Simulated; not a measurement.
# Structures of SbAs$_{3}$: which is lowest?

Plane-wave DFT with scalar-relativistic PAW potentials, cutoff 420 eV, Γ-centred meshes chosen by cell and gap, Gaussian smearing with energies taken to zero width. Every cell was relaxed (cell and atoms) in a run of its own, within the symmetry of its start. Functional: PBE.

Relaxed structures (starts from databases or built by putting these elements on another compound's sites):
A. P6_3/mmc, 8 atoms in the computed cell, a = 4.948 Å, c = 9.590 Å; sites (symmetry × multiplicity) Sb -6m2 × 2, As -6m2 × 2 + 3m. × 4; start: built
B. Fm-3m, 4 atoms in the computed cell, a = 6.964 Å; sites (symmetry × multiplicity) Sb m-3m × 4, As -43m × 8 + m-3m × 4; start: built
C. I4/mmm, 4 atoms in the computed cell, a = 4.026 Å, c = 10.824 Å; sites (symmetry × multiplicity) Sb 4/mmm × 2, As -4m2 × 4 + 4/mmm × 2; start: built

**Question.** Rank them by energy. Could pressure change the order?

**Answer.**
| structure | group | E − E(lowest) (meV/atom) | V (Å³/atom) | gap on mesh (eV) |
| --- | --- | --- | --- | --- |
| B | Fm-3m | 0.0 | 21.11 | 0.00 |
| C | I4/mmm | 53 | 21.93 | 0.00 |
| A | P6_3/mmc | 115 | 25.42 | 0.00 |

B is lowest, 53 meV/atom under C. The lowest is also the densest of these, so pressure wouldn't bring one of the others in at first order. Other structures may lie lower than all of these, and vibrations aren't counted.

Spin-orbit coupling is left out, which matters for the bands of heavy elements.

Time and hardware: 3 timed runs behind this (PBE cell relaxation; inputs of 4 to 8 atoms) took 47 s to 10 min of wall time each, on one thread of Arm Neoverse V1. Launch command: `dft run input.yaml --threads 1 --pin off --max-ram 2560MiB --backend cpu --events-out ev --progress --plain --runs-dir out`. The hosts were shared, and the program was a development build.
